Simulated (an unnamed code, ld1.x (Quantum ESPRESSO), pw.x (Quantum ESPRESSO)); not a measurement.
From atom to crystal: ultrasoft potential for lithium (Li)

ld1.x (Quantum ESPRESSO) 7.5 input, shortened:

```
&input
   title='Li', zed=3., rel=1, dft='PW', iswitch=3,
   config='[He] 2s0.5 2p0.5 3d-2'
 /
 &inputp
   pseudotype=3, tm=.true., lloc=-1, rcloc=2.40,
   nlcc=.false.,
   which_augfun='PSQ', rmatch_augfun_nc=.true.
 /
6
1S  1  0   2.00   0.00  1.15  1.35  0.0
2S  2  0   0.50   0.00  1.15  1.35  0.0
2P  2  1   0.50   0.00  4.45  4.80  0.0
2P  2  1   0.00   5.05  4.45  4.80  0.0
3D  3  2  -2.00   0.40  2.90  3.45  0.0
3D  3  2  -2.00   1.70  2.90  3.45  0.0
 &test
   configts(1)='1s2 2s0.5 2p0.5'
 /
```

Atomic tests: cutoffs needed: 35 Ry and 50 Ry (the cutoffs (Ry, on a coarse ladder) from which the occupation-weighted sum of valence levels, in a spherical-Bessel basis at the reference potential, stays within 10 and 1 mRy of its value at 400 Ry); ghost test: no extra level below or beside the all-electron valence levels (s, p, d, f tested) (spherical-Bessel basis up to 400 Ry, 20 bohr box); configuration tests: test run stopped at test 5 of 7 (negative rho), 4 before it not solved.

Crystal test: fcc Li in pw.x 7.5, no spin, 13³ k-points, Fermi–Dirac smearing 0.01 Ry, cutoffs 60/480 Ry. The reference is all-electron LAPW (unnamed code) with the same functional, mesh and smearing; V0 and B0 come from Birch–Murnaghan fits to the pressures at five volumes. Errors are pseudo minus all-electron; Δ is the rms difference of the E(V) curves that follow from these fits, minima aligned, over ±6 % about the mean V0. Mesh and smearing are coarse, so the numbers serve the comparison and aren't converged zero-temperature values; the lattice is a test structure that the element need not adopt.

```tsv
V (Å³/atom)	P all-electron (GPa)	P pseudo (GPa)
18.111	0.78	4.39
18.587	0.35	4.27
19.064	-0.04	4.07
19.541	-0.39	3.81
20.017	-0.70	3.51
```

All-electron: a0 = 4.237 Å (V0 = 19.01 Å³/atom), B0 = 14.9 GPa.

Pseudopotential: mean pressure error (GPa): +4.01. The pressure does not cross zero within the volumes sampled, so no fit is given. The largest radius (4.80 bohr) exceeds half the bond length (2.83 bohr), so the spheres overlap, which is one possible source of error among others. This is a poor potential for the solid. Atomic configuration tests: test run stopped at test 5 of 7 (negative rho), 4 before it not solved.

Q: At the middle volume, how do free energy and pressure move when the wave cutoff is lowered (ecutrho held at 480 Ry)?

A:

```
cutoff (Ry)  shift of F (meV/atom)  shift of P (GPa)
         27                 +415.4             -2.42
         36                 +184.8             -3.29
         48                  +24.1             -1.34
```

The run at the middle volume (84 k-points, 7 iterations) took about 11 s on one core of a shared host (Neoverse-V1, 32 threads, 247 GiB, load 10).
